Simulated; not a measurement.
A plane-wave DFT run (scalar-relativistic PAW potentials unless the input names others): input and command.

```yaml
crystal:
  lattice:
    - [-3.0733682003, 3.0733682003, 2.928784359]
    - [3.0733682003, -3.0733682003, 2.928784359]
    - [3.0733682003, 3.0733682003, -2.928784359]
  atoms:
    - { symbol: B, position: [0.75, 0.25, 0.5] }
    - { symbol: B, position: [0.25, 0.75, 0.5] }
    - { symbol: B, position: [0.25, 0.25, 0.0] }
    - { symbol: B, position: [0.75, 0.75, 0.0] }
    - { symbol: As, position: [0.6733494952, 0.1733494952, 0.8466989903] }
    - { symbol: As, position: [0.1733494952, 0.3266505048, 0.5] }
    - { symbol: As, position: [0.3266505048, 0.8266505048, 0.1533010097] }
    - { symbol: As, position: [0.8266505048, 0.6733494952, 0.5] }
basis:
  ecutwfc: 420
kpoints:
  mp_grids: { grid: [10, 10, 10] }
hamiltonian:
  xc: pbe
scf:
  occupations: { method: gaussian, width: 0.1 }
  max_iter: 80
output:
  forces: true
  eigenvalues: true
  stress: true
```

```bash
dft run input.yaml --threads 1 --pin off --max-ram 2560MiB --backend cpu --events-out ev --progress --plain --runs-dir out
```

**Question.** What is wrong with this input?

**Answer.** The program refuses it, because of a misspelt key (the key kpoints.mp_grid typed as mp_grids). With the key spelt rightly it is accepted.

Abridged log:
```
Error: YAML parse error: error: line 18 column 3: unknown field `mp_grids`, expected one of mp_grid, list, band_path, initial_grid, further_shifts
  --> <input>:18:3
   |
16 |   ecutwfc: 420
17 | kpoints:
18 |   mp_grids: { grid: [10, 10, 10] }
   |   ^ unknown field `mp_grids`, expected one of mp_grid, list, band_path, initial_grid, further_shifts
19 | hamiltonian:
20 |   xc: pbe
   |
```